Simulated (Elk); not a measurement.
# A metal with nuclear charge 78.19 (Pt–Au)

The nuclei carry fractional charges, and the cell as many electrons: an alchemical model of alloying.

Elk 11.2.3 (with local patches), all-electron APW+lo, PBE, scalar-relativistic bands, R·Kmax = 7.5, lmax = 8, energies extrapolated to zero smearing, Fermi–Dirac smearing of 0.082 eV, spheres of 2.42 bohr, meshes bcc 17×17×17, fcc 17×17×17, hcp 16×16×9; all structures at 15.13 Å³/atom, hcp at c/a = 1.62. For eight real non-magnetic metals such differences agreed with a second LAPW code within 2 meV/atom on the same meshes, but the meshes themselves leave up to 10 meV/atom. N(EF) comes from the interpolated density of states. The volume was set, not relaxed.

Q: Which structure is lowest at this volume?

A: fcc, 60 meV/atom below bcc:

```csv
structure,"E − E(bcc, no spin) (meV/atom)","N(EF), interpolated DOS (states/eV/atom)"
bcc,0.0,0.91
fcc,-60.0,1.43
hcp,21.8,1.66
```

Time and hardware: 3 timed runs behind this needed 29 to 78 s of wall time each, on one thread of Intel Xeon Platinum 8375C (Ice Lake). Launch command: `OMP_NUM_THREADS=1 elk`. The hosts were shared with other jobs.
